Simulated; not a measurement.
Level of theory: DFT PBE, scalar-relativistic, plane waves, PAW. Settings: cutoff 420 eV, Γ-centred meshes spaced at most about 0.3 Å⁻¹, and about 0.25 Å⁻¹ or finer for metals (2π included), Gaussian smearing. No spin polarisation.

All energies are static (0 K, no zero-point motion).

Compare these two cells of BRu4, each relaxed at this level.

1.

```yaml
crystal:
  lattice:
    - [2.77331, 0.00000, 0.00000]
    - [-1.38665, 2.40175, 0.00000]
    - [0.00000, 0.00000, 18.58493]
  atoms:
    - { symbol: B, position: [0.66667, 0.33333, 0.25000] }
    - { symbol: B, position: [0.33333, 0.66667, 0.75000] }
    - { symbol: Ru, position: [0.33333, 0.66667, 0.17266] }
    - { symbol: Ru, position: [0.33333, 0.66667, 0.32734] }
    - { symbol: Ru, position: [0.66667, 0.33333, 0.05747] }
    - { symbol: Ru, position: [0.33333, 0.66667, 0.94253] }
    - { symbol: Ru, position: [0.66667, 0.33333, 0.82734] }
    - { symbol: Ru, position: [0.66667, 0.33333, 0.67266] }
    - { symbol: Ru, position: [0.33333, 0.66667, 0.55747] }
    - { symbol: Ru, position: [0.66667, 0.33333, 0.44253] }
```

2.

```yaml
crystal:
  lattice:
    - [-3.34160, 3.34160, 1.36751]
    - [3.34160, -3.34160, 1.36751]
    - [3.34160, 3.34160, -1.36751]
  atoms:
    - { symbol: B, position: [0.00000, 0.00000, 0.00000] }
    - { symbol: Ru, position: [0.57843, 0.23415, 0.81258] }
    - { symbol: Ru, position: [0.23415, 0.42157, 0.65571] }
    - { symbol: Ru, position: [0.76585, 0.57843, 0.34429] }
    - { symbol: Ru, position: [0.42157, 0.76585, 0.18742] }
```

Question: Which is lower in energy, and by how much?

Answer: Cell 1 is lower, by 33 meV/atom. Cell 1 has space group P6_3/mmc (No. 194), 12.4 Å³/atom and no gap on its mesh; cell 2 has space group I4/m (No. 87), 12.2 Å³/atom and no gap. Counting Ru atoms around B (those within 1.25 times the shortest such distance or 1.15 times the sum of covalent radii, 1.27 where that leaves under three), cell 1 has B 6 and cell 2 has B 8. In cell 1, around B lie 6 Ru at 2.15 Å; Ru on its first site has 3 B at 2.15 Å and 10 Ru at 2.67–2.87 Å; around Ru on its second site lie 12 Ru at 2.67–2.77 Å. In cell 2, around B lie 8 Ru at 2.30 Å; around Ru lie 2 B at 2.30 Å and 10 Ru at 2.62–2.74 Å. Both come from invented guesses.

Cells relaxed within their symmetry can be saddle points.
